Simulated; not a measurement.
Mo started on a Sr site in rocksalt SrO, 64 atoms, charge −1

All numbers come from an electronic-structure code (PAW, plane waves, no spin–orbit coupling) at the single k point (¼, ¼, ¼) without its symmetry partners. The atoms were relaxed with PBEsol in a fixed cell; other functionals are single points on those atoms unless said otherwise. The valence top and gap of the host come from its small cell on a dense mesh, with the band extrema sought between the mesh points, lined up by the mean potential, PBEsol gap 3.20 eV, HSE06 gap 4.79 eV, r²SCAN gap 3.79 eV. The charge correction uses an assumed dielectric constant of 14.5.

Cell: a = 10.245 Å, b = 10.245 Å, c = 10.245 Å, α = 90.00°, β = 90.00°, γ = 90.00°.

Nearest atoms after relaxation, from the placed atom (for vacancies from the middle of the vacant sites): O at 2.39 Å, O at 2.39 Å, O at 2.46 Å, O at 2.46 Å, O at 2.47 Å, O at 2.47 Å, Sr at 3.51 Å, Sr at 3.51 Å.

Chemical potentials μ are those of reference phases of the elements at zero temperature by the same functional (the usual solids, diamond for C, grey Sn, and the molecules H2, N2, O2, F2, Cl2, Br2 and S8).

| functional | E(defect) − E(host) − Σ nμ + q·E_VBM (eV) | monopole (eV) | alignment (eV) | formation energy at E_F = VBM (eV) | moment (μB) | wall time, shared host |
| --- | --- | --- | --- | --- | --- | --- |
| PBEsol | 9.05 | 0.14 | -0.35 | 8.84 | 1.0 | 12 s on NVIDIA GB200 (relaxation) |
| HSE06 | 9.90 | 0.14 | -0.32 | 9.72 | 1.0 | 33 s on NVIDIA GB200 |
| r²SCAN | 9.30 | 0.14 | -0.34 | 9.10 | 1.0 | 9 s on NVIDIA GB200 |

Task: How does the monopole term follow by hand for this cubic cell?

Result: q²·α·e²/(4πε₀)/(2εL) with the Madelung constant α = 2.837 and e²/4πε₀ = 14.40 eV·Å: 1 × 2.837 × 14.40 / (2 × 14.5 × 10.245) = 0.14 eV.

HSE06 one-electron levels near the gap (the ten most localised at most), from the host's valence top, not corrected for the charge's images:

```tsv
level (eV)	spin	filling	atoms sharing it	element of the atom with most weight
2.47	up	1.00	2.0	Mo
3.06	up	1.00	2.1	Mo
3.14	up	1.00	2.2	Mo
3.57	down	1.00	2.5	Mo
3.68	down	1.00	2.7	Mo
4.83	down	0.00	29.9	spread
5.08	up	0.00	56.8	spread
```

r²SCAN one-electron levels near the gap (the ten most localised at most), from the host's valence top, not corrected for the charge's images:

```tsv
level (eV)	spin	filling	atoms sharing it	element of the atom with most weight
2.04	up	1.00	2.1	Mo
2.59	up	1.00	2.2	Mo
2.69	up	1.00	2.3	Mo
3.06	down	1.00	2.8	Mo
3.14	down	1.00	3.1	Mo
3.68	down	0.00	10.7	Mo
4.07	up	0.00	56.6	spread
```

All elements are taken at their own reference at once; growth conditions shift these energies, within the limits that competing phases set.

One k point and a cell of this size can leave errors of several tenths of an eV in such numbers.
